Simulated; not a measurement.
All numbers below come from an electronic-structure code, DFT PBE, scalar-relativistic, plane waves, PAW. All cells share a 420 eV cutoff and Γ-centred k meshes spaced at most about 0.3 Å⁻¹ (about 0.25 or finer for metals, 2π included). Collinear spin in cells that started with moments and kept them past the coarse steps, no spin elsewhere.

All energies are static (0 K, no zero-point motion).

Two relaxed structures of TaF5:

1. (no spin)

```xyz
6
Lattice="0.0000 2.9976 2.9976 2.9976 0.0000 2.9976 2.9976 2.9976 0.0000" Properties=species:S:1:pos:R:3 pbc="T T T"
Ta    0.0000    0.0000    0.0000
F     1.4988    1.4988    1.4988
F     3.7473    2.2479    2.2479
F     3.7473    3.7473    3.7473
F     2.2479    2.2479    3.7473
F     2.2479    3.7473    2.2479
```

2. (site moments F 0.9 μB)

```xyz
6
Lattice="3.1592 0.0000 0.0000 0.0000 3.1592 0.0000 0.0000 0.0000 8.7502" Properties=species:S:1:pos:R:3 pbc="T T T"
Ta    1.5796    1.5796    0.0000
F     1.5796    1.5796    1.8637
F     1.5796    1.5796    6.8865
F     0.0000    0.0000    1.0439
F     0.0000    0.0000    7.7063
F     0.0000    0.0000    4.3751
```

Task: Which would you expect to be lower, and how large is the difference?

Result: Cell 2 is lower, by 0.44 eV/atom. Cell 1 has space group F-43m (No. 216), 9.0 Å³/atom and a gap of 0.07 eV on its mesh; cell 2 has space group P4/mmm (No. 123), 14.6 Å³/atom and no gap. Counting F atoms around Ta (those within 1.25 times the shortest such distance or 1.15 times the sum of covalent radii, 1.27 where that leaves under three; a plus sign parts nearer from farther groups), cell 1 has Ta 16 and cell 2 has Ta 2+8. Their magnetic states differ too, which can make part of the margin. In cell 1, Ta has 16 F at 2.49–2.60 Å; F on a site of symmetry -43m has 12 F at 2.49 Å and 4 Ta at 2.60 Å; F on a site of symmetry 3m has 6 F at 2.12 Å, 3 Ta at 2.49 Å and 3 F at 2.49 Å. In cell 2, around Ta lie 2 F at 1.86 Å and 8 F at 2.47 Å; F on a site of symmetry 4mm is surrounded by 1 Ta at 1.86 Å, 4 F at 2.38 Å, 4 F at 3.16 Å and 4 F at 3.36 Å; F on a second site of symmetry 4mm is surrounded by 1 F at 2.09 Å, 4 F at 2.38 Å, 4 Ta at 2.47 Å, 4 F at 3.16 Å and 1 F at 3.33 Å; 1 more site not described. Both come from invented guesses. A third cell relaxed alike, in P-62m, lies 0.65 eV/atom below the lower of the two. The part of the Crystallography Open Database at hand lists TaF5 in space group No. 12, which no cell shown has.

No dispersion correction is applied, so the spacing and binding between layers, chains or molecules are poorly described (P4/mmm), and this can change margins and order among such cells. Spin–orbit coupling, which can matter for Ta, is left out. The magnetic state reached may not be the lowest. Cells relaxed within their symmetry can be saddle points. Some candidate types were left out of the draw beforehand, so a known form may be missing.

Timing: 3 of the runs behind this (PBE cell relaxation; inputs of 6 atoms) needed 26 s to 5.6 min of wall time each, on one thread of Intel Xeon at 2.5 GHz (Skylake/Cascade Lake). Launch command: `dft run input.yaml --threads 1 --pin off --max-ram 2560MiB --backend cpu --events-out ev --progress --plain --runs-dir out`. The hosts were shared with other jobs. The program was a development build.
